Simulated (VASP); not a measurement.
# Settings for MgO: spontaneous polarisation by Berry phases

MgO, Cm (no. 8), 12 atoms in the cell. PBEsol, Berry-phase polarisation along a path; PAW potentials Mg, O (PBE set). VASP 6.6.1.

Wanted: polarisation against the centrosymmetric parent within 0.01 C/m²; energy over the polar cell at the parent within 0.002 eV/atom.

Geometry: relaxed with this functional.

Polarisation against the centrosymmetric parent: it's counted from the nearest centrosymmetric cell (step 0 of the path), in the lattice of the polar one.

The series start from Points on the path: 5; k mesh: 8x8x2; Plane-wave cutoff (eV): 520; SCF threshold (eV): 1e-6; Projectors in real space: False. Each series keeps the choices made before it, and each single choice may use up half of a tolerance. Times cover all steps of a run.

## Points on the path

| Points on the path | Polarisation against the centrosymmetric parent (C/m²) | Energy over the polar cell at the parent (eV/atom) | Time (s) |
|---|---|---|---|
| 3 | 0.806 | 0.5449 | 167 |
| 5 | 0.806 | 0.5449 | 265 |
| 9 (reference) | 0.806 | 0.5449 | 485 |

Chosen: 3, the loosest value from which every tighter one stays within half of the tolerance.

## k mesh

| k mesh | Polarisation against the centrosymmetric parent (C/m²) | Energy over the polar cell at the parent (eV/atom) | Time (s) |
|---|---|---|---|
| 4x4x1 | 0.806 | 0.5450 | 35 |
| 6x6x1 | 0.806 | 0.5451 | 55 |
| 8x8x2 | 0.806 | 0.5449 | 167 |
| 12x12x2 (reference) | 0.806 | 0.5449 | 311 |

Chosen: 4x4x1.

## Plane-wave cutoff (eV)

| Plane-wave cutoff (eV) | Polarisation against the centrosymmetric parent (C/m²) | Energy over the polar cell at the parent (eV/atom) | Time (s) |
|---|---|---|---|
| 320 | 0.806 | 0.5450 | 23 |
| 400 | 0.806 | 0.5452 | 30 |
| 460 | 0.806 | 0.5451 | 32 |
| 520 | 0.806 | 0.5450 | 35 |
| 640 (reference) | 0.806 | 0.5449 | 56 |

Chosen: 320.

## SCF threshold (eV)

| SCF threshold (eV) | Polarisation against the centrosymmetric parent (C/m²) | Energy over the polar cell at the parent (eV/atom) | Time (s) |
|---|---|---|---|
| 1e-5 | 0.806 | 0.5450 | 21 |
| 1e-6 | 0.806 | 0.5450 | 23 |
| 1e-7 (reference) | 0.806 | 0.5450 | 23 |

Chosen: 1e-5.

## Projectors in real space

| Projectors in real space | Polarisation against the centrosymmetric parent (C/m²) | Energy over the polar cell at the parent (eV/atom) | Time (s) |
|---|---|---|---|
| False | 0.806 | 0.5450 | 21 |
| Auto | 0.806 | 0.5450 | 28 |

Chosen: False; no other choice that stays within half of the tolerance saves 30 % of the time.

## All choices together

| Input | Polarisation against the centrosymmetric parent (C/m²) | Energy over the polar cell at the parent (eV/atom) |
|---|---|---|
| program defaults, k mesh 6x6x1 (naive) | no result | no result |
| chosen settings | 0.806 | 0.5450 |
| reference settings throughout | 0.806 | 0.5448 |

The tolerance is met.

## The input

INCAR:
```
SYSTEM = MgO
ALGO     = Normal         ! electronic algorithm
DIPOL    = 0.127 0.213 0.319
EDIFF    = 1E-5           ! SCF threshold, eV
ENCUT    = 320            ! plane-wave cutoff, eV
GGA      = PS             ! functional
ISMEAR   = 0              ! smearing method
KPAR     = 1            
LASPH    = .TRUE.         ! aspherical terms in the spheres
LCALCPOL = .TRUE.       
LCHARG   = .FALSE.        ! write CHGCAR
LREAL    = .FALSE.        ! projectors in reciprocal space
LWAVE    = .FALSE.        ! write WAVECAR
NELM     = 120            ! most SCF steps
PREC     = Accurate       ! precision mode
SIGMA    = 0.02           ! smearing width, eV
```

KPOINTS:
```
Automatic mesh
0
Gamma
  4 4 1
  0 0 0
```

POSCAR.step1:
```
MgO
 1.0000000000000000
     2.8247675623118287   -1.6307538106691151    0.0004481535446818
     2.8247675623118287    1.6307538106691151    0.0004481535446818
    -0.0024871317656986    0.0000000000000000   15.4896243315585043
 Mg  O
   6   6
Direct
  0.6390197208118048  0.6390197208118048  0.3328052409846076
 -0.0276746690056903 -0.0276746690056903  0.1669035615883276
  0.9722258800000009  0.9722258800000010  0.5000024166666674
 -0.0278735709943077 -0.0278735709943077  0.8331012717450075
  0.4722258800000010  0.4722258800000010  1.0000024166666674
  0.3054320391881972  0.3054320391881972  0.6671995923487274
  0.6390003702163203  0.6390003702163203  0.1671846336864072
 -0.0276651713936117 -0.0276651713936117  0.3334466499016048
  0.9721169313936135  0.9721169313936135  0.6665581834317302
 -0.0277741199999990 -0.0277741199999990  0.0000024166666675
  0.4722258800000010  0.4722258800000010  0.5000024166666674
  0.3054513897836816  0.3054513897836817  0.8328201996469277
```

POSCAR.step2:
```
MgO
 1.0000000000000000
     2.8247675623118287   -1.6307538106691151    0.0004481535446818
     2.8247675623118287    1.6307538106691151    0.0004481535446818
    -0.0024871317656986    0.0000000000000000   15.4896243315585043
 Mg  O
   6   6
Direct
  0.6528822869281607  0.6528822869281610  0.3232621146016051
 -0.0137562500202230 -0.0137562500202230  0.1572076571882632
  0.9860527084385171  0.9860527084385171  0.4909606772684389
 -0.0139551520088404 -0.0139551520088404  0.8234053673449431
  0.4028385244494297  0.4028385244494297  0.9896575757633417
  0.3192946053045532  0.3192946053045532  0.6576564659657249
  0.6529198651856336  0.6529198651856336  0.1766113075320428
 -0.0138042098883437 -0.0138042098883437  0.3432053733713999
  0.9859778928988817  0.9859778928988817  0.6763169069015253
 -0.0138197887030732 -0.0138197887030732  0.0092775507037121
  0.4027091926623210  0.4027091926623210  0.5102211298664491
  0.3193708847529950  0.3193708847529950  0.8422468734925633
```

POSCAR.step3:
```
MgO
 1.0000000000000000
     2.8247675623118287   -1.6307538106691151    0.0004481535446818
     2.8247675623118287    1.6307538106691151    0.0004481535446818
    -0.0024871317656986    0.0000000000000000   15.4896243315585043
 Mg  O
   6   6
Direct
  0.6667448530445169  0.6667448530445169  0.3137189882186026
  0.0001621689652443  0.0001621689652443  0.1475117527881989
  0.9998795368770331  0.9998795368770333  0.4819189378702104
 -0.0000367330233731 -0.0000367330233731  0.8137094629448788
  0.3334511688988585  0.3334511688988583  0.9793127348600158
  0.3331571714209093  0.3331571714209093  0.6481133395827223
  0.6668393601549468  0.6668393601549468  0.1860379813776785
  0.0000567516169244  0.0000567516169244  0.3529640968411951
  0.9998388544041498  0.9998388544041498  0.6860756303713207
  0.0001345425938525  0.0001345425938525  0.0185526847407567
  0.3331925053246410  0.3331925053246410  0.5204398430662306
  0.3332903797223081  0.3332903797223083  0.8516735473381990
```

Commands (each step's output is kept before the next begins):
```
cat potpaw_PBE.64/Mg/POTCAR potpaw_PBE.64/O/POTCAR > POTCAR
cp POSCAR.step1 POSCAR
mpirun -np 4 vasp_std > vasp.out
rm WAVECAR CHG
cp POSCAR.step2 POSCAR
mpirun -np 4 vasp_std > vasp.out
rm WAVECAR CHG
cp POSCAR.step3 POSCAR
mpirun -np 4 vasp_std > vasp.out
```

Limits: this is another structure than the stable one of the compound; two points leave the branch of the polarisation undecided; differences of forces, stresses or dipoles magnify SCF noise, so a threshold of 1e-7 eV is safer than a looser one that happens to pass; the cell was relaxed beforehand at a higher cutoff and on a dense mesh; whether these settings would do for relaxing it wasn't tried.

The chosen input took VASP 6.6.1 21 s on 4 cores (Intel Xeon Platinum 8375C @ 2.90GHz (Ice Lake)), a shared host.

## An input that fails: wide smearing, so the filled bands are not separate

VASP's message: The calculation of the macroscopic polarization by means of the Berry-phase expressions (LCALCPOL=.TRUE.) requires your system to be insulating. This does not seem to be the case. VASP will skip this part of your ….

Changes against the starting input:
```
(all steps)
- ISMEAR = 0
- SIGMA = 0.02
+ ISMEAR = -1
+ SIGMA = 1.0
```
